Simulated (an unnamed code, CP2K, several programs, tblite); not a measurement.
Energy against volume for CaZn2Sb2 built on the CaAl2Si2 prototype, at fixed shape and fractional coordinates, computed by several methods (PBE and r2SCAN, where shown, with plane waves in the unnamed code); the cell shown is that of r2SCAN. With free coordinates or axes held, a curve is too stiff, and on another method's shape its minimum isn't the method's own volume. Space group P-3m1 (No. 164), trigonal; a = 4.441 Å, c = 7.460 Å in the conventional setting, 25.48 Å³ an atom. Around Ca lie 6 Sb at 3.21 Å; around Zn lie 4 Sb at 2.69–2.79 Å; around Sb lie 4 Zn at 2.69–2.79 Å and 3 Ca at 3.21 Å. The cell comes from a prototype generator: it can be a known phase or a hypothetical one. Spin polarisation is off. Energies count from each curve's lowest point; fits are third-order Birch-Murnaghan.

```xyz
5
Lattice="4.4410 0.0000 0.0000 -2.2205 3.8460 0.0000 0.0000 0.0000 7.4598" Properties=species:S:1:pos:R:3 pbc="T T T"
Ca    0.0000    0.0000    0.0000
Zn    0.0000    2.5640    4.7151
Zn    2.2205    1.2820    2.7447
Sb    0.0000    2.5640    1.9288
Sb    2.2205    1.2820    5.5310
```

r2SCAN, on the shape of its own relaxed cell:

| V (Å³/atom) | E (meV/atom) |
| --- | --- |
| 23.954 | 17.24 |
| 24.718 | 4.08 |
| 25.483 | 0.00 |
| 26.247 | 3.65 |
| 27.012 | 13.83 |

V₀ = 25.48 Å³ an atom and B₀ = 54 GPa.

Q: PBE, on the shape of its own relaxed cell, gives
```tsv
V (Å³/atom)	E (meV/atom)
24.552	15.64
25.335	3.70
26.119	0.00
26.902	3.21
27.686	12.26
```
What equilibrium volume and bulk modulus follow?

A: V₀ = 26.12 Å³ an atom and B₀ = 47 GPa.

Q: PBE/SZV (CP2K), on the shape of the cell shown, gives
```
V (Å³/atom)  E (meV/atom)
     22.425        229.30
     23.954        102.45
     25.483         31.62
     27.012          1.24
     28.541          0.00
```
What equilibrium volume and bulk modulus follow?

A: V₀ = 27.83 Å³ an atom and B₀ = 47 GPa. The lowest point lies at an end of the range, so the fit is barely bracketed.

Q: GFN1-xTB (tblite), on the shape of the cell shown, as a cluster of 90 atoms at the zone centre, gives

| V (Å³/atom) | E (meV/atom) |
| --- | --- |
| 22.425 | 127.15 |
| 23.954 | 45.95 |
| 25.483 | 7.87 |
| 27.012 | 0.00 |
| 28.541 | 13.88 |

What equilibrium volume and bulk modulus follow?

A: V₀ = 26.72 Å³ an atom and B₀ = 42 GPa.

light PBE (260 eV and a coarse mesh), on the shape of the cell shown:
```
V (Å³/atom)  E (meV/atom)
     23.444         65.47
     24.463         19.45
     25.483          6.34
     26.502          0.00
     27.521         11.28
     28.541         12.65
```
The points scatter about the fit by more than 0.3 meV an atom, since at so low a cutoff the number of plane waves jumps with the volume, so no fit is quoted.

Wall times, where recorded: PBE single point in the unnamed code (11 runs, 5 atoms), 0.78 to 3.3 s each on 2 threads; r2SCAN single point in the unnamed code (5 runs, 5 atoms), 4.6 to 6.7 s each on 2 threads. They ran on Intel Xeon 6975P-C (Granite Rapids). The times give a sense of scale, and aren't a controlled comparison. The hosts were shared, so the times are rough. The unnamed code was a development build.
